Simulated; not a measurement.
Method: DFT PBE, scalar-relativistic, plane waves, PAW. All cells share a 420 eV cutoff and Γ-centred k meshes spaced at most about 0.3 Å⁻¹ (about 0.25 or finer for metals, 2π included). No spin polarisation in the final relaxations.

Temperature and zero-point effects are left out.

Two relaxed structures of BPd3:

1.

```xyz
4
Lattice="3.7706 0.0000 0.0000 0.0000 3.7706 0.0000 0.0000 0.0000 3.7706" Properties=species:S:1:pos:R:3 pbc="T T T"
B     0.0000    0.0000    0.0000
Pd    1.8853    1.8853    0.0000
Pd    1.8853    0.0000    1.8853
Pd    0.0000    1.8853    1.8853
```

2.

```xyz
4
Lattice="0.0000 2.9914 2.9914 2.9914 0.0000 2.9914 2.9914 2.9914 0.0000" Properties=species:S:1:pos:R:3 pbc="T T T"
B     0.0000    0.0000    0.0000
Pd    4.4872    4.4872    4.4872
Pd    1.4957    1.4957    1.4957
Pd    2.9914    2.9914    2.9914
```

Problem. Which would you expect to be lower, and how large is the difference?

Solution. Cell 2 is lower, by 11 meV/atom. Cell 1 has the Cu3Au (L1_2) type, space group Pm-3m (No. 221), 13.4 Å³/atom and no gap on its mesh; cell 2 has the BiF3 (D0_3) type, space group Fm-3m (No. 225), 13.4 Å³/atom and no gap. Counting Pd atoms around B (those within 1.25 times the shortest such distance or 1.15 times the sum of covalent radii; a plus sign parts nearer from farther groups; the shortest distance is added where it is long for a bond), cell 1 has B 12 from 2.7 Å and cell 2 has B 8+6. Even the lower one lies +0.41 eV/atom against the reference forms of the elements (uncorrected), so neither is stable at this level. In cell 1, around B lie 12 Pd at 2.67 Å; Pd is surrounded by 4 B at 2.67 Å and 8 Pd at 2.67 Å. In cell 2, B has 8 Pd at 2.59 Å and 6 Pd at 2.99 Å; around Pd on a site of symmetry -43m lie 4 B at 2.59 Å, 4 Pd at 2.59 Å and 6 Pd at 2.99 Å; Pd on a site of symmetry m-3m has 8 Pd at 2.59 Å and 6 B at 2.99 Å. Both come from invented guesses. A third cell relaxed alike, in P6/mmm, lies 49 meV/atom below the lower of the two. The part of the Crystallography Open Database at hand lists BPd3 in space group No. 62, which no cell shown has.

The k mesh leaves some 4 meV/atom of noise in the energy of each metallic cell. Cells relaxed within their symmetry can be saddle points.

Timing: 3 of the runs behind this (PBE cell relaxation; inputs of 4 atoms) took 65 s to 3.1 min of wall time each, on one thread of Intel Xeon at 2.5 GHz (Skylake/Cascade Lake). Launch command: `dft run input.yaml --threads 1 --pin off --max-ram 2560MiB --backend cpu --events-out ev --progress --plain --runs-dir out`. The hosts were shared, and the program was a development build.
